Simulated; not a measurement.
## Structure optimisation: rhodium, hcp

Level of theory: DFT, PBE, plane waves (420 eV) with PAW, scalar-relativistic.

k-point mesh 13×13×7, Fermi-Dirac smearing 0.1 eV, no spin polarisation. Cell and atoms relax.

Starting structure:

```xyz
2
Lattice="2.6892 0.0000 0.0000 -1.3446 2.3289 0.0000 0.0000 0.0000 4.3915" Properties=species:S:1:pos:R:3 pbc="T T T"
Rh    0.0000    1.5526    1.0979
Rh    1.3446    0.7763    3.2936
```

Problem. The pressure at the start is 7.2 GPa. By how much does the volume change?

Solution. From 13.75 to 14.13 Å³ per atom, 2.7 %. The final cell has a = 2.725 Å, c = 4.392 Å (c/a = 1.612).

Problem. How much energy does the relaxation gain?

Solution. 9.5 meV per atom.

The PBE relaxation behind this (2 atoms in its input) took 22 s of wall time on one thread (processor not recorded). The program was a development build.
